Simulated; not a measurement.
All numbers below come from DFT PBE, scalar-relativistic, plane waves, PAW. All cells share a 420 eV cutoff and Γ-centred k meshes spaced at most about 0.3 Å⁻¹ (about 0.25 or finer for metals, 2π included). No spin polarisation.

All energies are static (0 K, no zero-point motion).

Compare these two cells of Sc2Al3As3, each relaxed at this level.

A.

```
Sc Al As
1.0
     3.69745    0.00000    0.00000
     0.00000    3.88030    0.00000
     0.00000    0.00000   10.37381
Sc Al As
2 3 3
Direct
  0.00000 0.00000 0.28163
  0.00000 0.00000 0.71837
  0.50000 0.00000 0.00000
  0.00000 0.50000 0.50000
  0.00000 0.50000 0.00000
  0.50000 0.50000 0.20048
  0.50000 0.50000 0.79952
  0.50000 0.00000 0.50000
```

B.

```
Sc Al As
1.0
     3.51448    2.02909    3.54601
    -3.51448    2.02909    3.54601
     0.00000   -4.05817    3.54601
Sc Al As
2 3 3
Cartesian
  0.0000 0.0000 8.7979
  0.0000 0.0000 1.8401
  -1.5164 0.0000 5.3190
  0.7582 1.3132 5.3190
  0.7582 -1.3132 5.3190
  -1.2698 2.0291 3.5460
  2.3922 0.0852 3.5460
  -1.1223 -2.1142 3.5460
```

Question: Which is lower in energy, and by how much?

Answer: B is lower, by 12 meV/atom. A has space group Pmmm (No. 47), 18.6 Å³/atom and no gap on its mesh; B has space group R32 (No. 155), 19.0 Å³/atom and no gap. Counting As atoms around Al and Sc (those within 1.25 times the shortest such distance or 1.15 times the sum of covalent radii, 1.27 where that leaves under three; the shortest distance is added where it exceeds 1.18 times the sum of covalent radii; a slash parts the counts of unlike sites), A has Sc 6, Al 4/4 from 2.8 Å and B has Sc 6, Al 4. In A, Sc has 6 As at 2.81–2.92 Å and 2 Al at 2.98 Å; Al on its first site has 4 Al at 2.68 Å and 4 As at 2.84 Å; around As on a site of symmetry mm2 lie 4 Al at 2.78–2.84 Å and 4 Sc at 2.81 Å; 3 more sites not described. In B, around Sc lie 3 Al at 2.85 Å and 6 As at 2.90–2.94 Å; Al is surrounded by 2 Al at 2.63 Å, 4 As at 2.71–2.79 Å and 2 Sc at 2.85 Å; around As lie 4 Al at 2.71–2.79 Å and 4 Sc at 2.90–2.94 Å. Both come from invented guesses. The lowest form computed isn't among them: it has space group P-3m1 (No. 164), 20.2 Å³/atom and lies 130 meV/atom below the best shown.

The k mesh leaves some 4 meV/atom of noise in the energy of each metallic cell. Cells relaxed within their symmetry can be saddle points. Some candidate types were left out of the draw beforehand, so a known form may be missing.
